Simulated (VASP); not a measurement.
The system is HRh.

```
CELL_PARAMETERS angstrom
0.00000 2.07553 2.07553
2.07553 0.00000 2.07553
2.07553 2.07553 0.00000
ATOMIC_POSITIONS crystal
H 0.00000 0.00000 0.00000
Rh 0.75000 0.75000 0.75000
```

The cell was built by a generator and needn't be a form met in nature.

```yaml
Program: VASP 6.6.1
Task: relaxation of cell and atoms
Functional: revPBE
Dispersion: D2
Potentials_or_basis: VASP PAW PBE potentials, release 64 (H, Rh_pv)
Cutoff: 600 eV
k_mesh: 11 × 11 × 11
Occupations: fermi-dirac, width 0.05 eV
Spin: no spin polarisation
```

At the start: pressure -4.2 GPa; volume 8.94 Å³/atom.

Q: How do energy, volume and symmetry change on relaxing?

A: Over 3 steps the energy falls by 3.5 meV/atom and the volume is 8.68 Å³/atom (-2.9 %); space group F-43m (No. 216, to 0.05 Å).

The path:
```tsv
step	energy change (eV)	largest force (eV/Å)	pressure (GPa)	volume (Å³)
1	0.0000	0.0000	-4.17	17.88
2	-0.0069	0.0000	0.65	17.29
3	-0.0071	0.0000	0.01	17.36
```

Final structure:
```xyz
2
Lattice="0.0000 2.0551 2.0551 2.0551 0.0000 2.0551 2.0551 2.0551 0.0000" Properties=species:S:1:pos:R:3 pbc="T T T"
H     0.0000    0.0000    0.0000
Rh    3.0826    3.0826    3.0826
```

Caveat: atom-pairwise D2, TS and ULG terms overbind metals; the PAW data sets were made with another functional, which shifts forces and pressure a little; pairwise dispersion overbinds metals, which lowers pressure and volume.

The revPBE+D2 cell relaxation behind this (2 atoms in its input) needed 14 s of wall time on one MPI rank of Intel Xeon 6975P-C (Granite Rapids). Launch command: `mpirun -np 1 vasp_std > vasp.out`. The host was shared with other jobs, which can slow a run.
